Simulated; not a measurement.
Method: DFT PBE, scalar-relativistic, plane waves, PAW. All cells share a 420 eV cutoff and Γ-centred k meshes spaced about 0.3 Å⁻¹ or finer (0.25 for metals, 2π included). No spin polarisation in the final relaxations.

Temperature and zero-point effects are left out. All come from trial cells, and lower structures may exist.

Question: Which of these relaxed structures of Y3ScRu4 is the lowest in energy?
A. Space group R-3m (No. 166), trigonal, a = 6.632 Å, c = 12.395 Å. Y has 6 Ru at 2.82 Å, 4 Y at 3.32 Å and 2 Sc at 3.32 Å; Sc is surrounded by 6 Ru at 2.82 Å and 6 Y at 3.32 Å; Ru on a site of symmetry 2/m has 2 Sc at 2.82 Å, 4 Y at 2.82 Å and 6 Ru at 3.32 Å; Ru on a site of symmetry -3m has 6 Y at 2.82 Å and 6 Ru at 3.32 Å.
B. Space group Im-3m (No. 229), cubic, a = 6.719 Å. Y is surrounded by 8 Ru at 2.91 Å, 2 Sc at 3.36 Å and 4 Y at 3.36 Å; Sc has 8 Ru at 2.91 Å and 6 Y at 3.36 Å; Ru is surrounded by 2 Sc at 2.91 Å, 6 Y at 2.91 Å and 6 Ru at 3.36 Å.

Answer: B. It has space group Im-3m (No. 229); the next, A, with space group R-3m (No. 166), lies 0.33 eV/atom higher. Counting all near atoms (those within 1.25 times the shortest distance at each site; a plus sign parts nearer from farther groups), the lowest has Y 8+6, Sc 8+6, Ru 8+6 and the next has Y 6+6, Sc 6+6, Ru 6+6.

A magnetic state wasn't ruled out in cells without spin, among them R-3m. With atoms moved at random, Im-3m came back. Without a clear test, and held by symmetry: R-3m. Some structure types and database cells were kept out of the candidates from the start, so a known form may be missing.

Run times: 4 of the runs behind this (PBE cell relaxation; inputs of 8 atoms) needed 25 s to 2.1 min of wall time each, on one thread of Arm Neoverse V1. Launch command: `dft run input.yaml --threads 1 --pin off --max-ram 2560MiB --backend cpu --events-out ev --progress --plain --runs-dir out`. The hosts were shared, and the program was a development build.
